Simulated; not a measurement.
# NbW: equation of state with PBE

NbW:

```
Nb W
1.0
     0.00000    2.67934    2.67934
     2.67934    0.00000    2.67934
     2.67934    2.67934    0.00000
Nb W
1 1
Direct
  0.00000 0.00000 0.00000
  0.50000 0.50000 0.50000
```

The cell was built by a generator and needn't be a form met in nature.

* Program: an electronic-structure code
* Task: equation of state
* Functional: PBE
* Potentials or basis: all-electron LAPW, scalar-relativistic
* Basis error allowed: 0.0005 eV/atom
* k mesh: 9 × 9 × 9
* Occupations: fermi-dirac, width 0.05 eV
* Spin: no spin polarisation

- Equilibrium volume: 19.23 Å³/atom
- Bulk modulus: 170 GPa
- Pressure derivative of the bulk modulus: 4.1

Energy against volume, from the lowest point:
```csv
volume (Å³/atom),energy (meV/atom)
18.081,40.23
18.465,17.12
18.850,4.04
19.235,0.00
19.619,4.11
20.004,15.59
20.389,33.72
```

All runs of the series together: 2.1 min on 1 thread of Arm Neoverse V2 (shared host).

The run has no spin-orbit coupling, so splittings on W are missing.
